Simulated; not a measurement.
# Na3N: the cost of one run

Program: an electronic-structure code. Level of theory: DFT PBE, scalar-relativistic, plane waves, PAW. These are calculated values, not measurements.

1 further run of the same task is left out (set aside as unsound or not needed).

## Step 1: The structure to begin with

It takes space group P6/mmm (No. 191, hexagonal). The conventional cell has a = 4.485 Å, b = 4.485 Å, c = 4.759 Å, α = 90.00°, β = 90.00°, γ = 120.00°. Na (site symmetry -6m2) is surrounded by 3 Na at 2.59 Å and 3 N at 2.59 Å. Na (site symmetry 6/mmm) has 2 N at 2.38 Å as nearest neighbours. Around N (site symmetry 6/mmm) lie 8 Na at 2.38 to 2.59 Å.

Structure file:

```cif
data_structure
_symmetry_space_group_name_H-M 'P 1'
_symmetry_Int_Tables_number 1
_cell_length_a 4.4850
_cell_length_b 4.4850
_cell_length_c 4.7592
_cell_angle_alpha 90.000
_cell_angle_beta 90.000
_cell_angle_gamma 120.000
_cell_volume 82.91
loop_
_atom_site_label
_atom_site_type_symbol
_atom_site_fract_x
_atom_site_fract_y
_atom_site_fract_z
_atom_site_occupancy
Na1 Na 0.33333 0.66667 0.00000 1
Na2 Na 0.66667 0.33333 0.00000 1
Na3 Na 0.00000 0.00000 0.50000 1
N1 N 0.00000 0.00000 0.00000 1
```

Source of the structure: the Materials Project (structure only).

(A quick probe on a coarse mesh, which set the mesh and smearing, is not shown.)

## Step 3: Relaxing cell and atoms

The input, input.yaml:

```yaml
crystal:
  lattice:
    - [4.4849522742, 0.0, 0.0]
    - [-2.2424761371, 3.8840826042, 0.0]
    - [0.0, 0.0, 4.759236]
  atoms:
    - { symbol: Na, position: [0.33333333, 0.66666667, 0.0] }
    - { symbol: Na, position: [0.66666667, 0.33333333, 0.0] }
    - { symbol: Na, position: [0.0, 0.0, 0.5] }
    - { symbol: "N", position: [0.0, 0.0, 0.0] }
basis:
  ecutwfc: 420
kpoints:
  mp_grid: { grid: [12, 12, 10] }
hamiltonian:
  xc: pbe
scf:
  occupations: { method: gaussian, width: 0.1 }
output:
  forces: true
  stress: true
  eigenvalues: true
relax:
  adjacent_minimum: "off"
  f_tol: 0.005
  max_steps: 80
  cell: { stress_tol: 0.05 }
```

**Question.** How long does this run take on 1 thread of an Arm CPU, shared host, and how much memory does it need?

About 35 s, with a peak of 0.42 GiB.
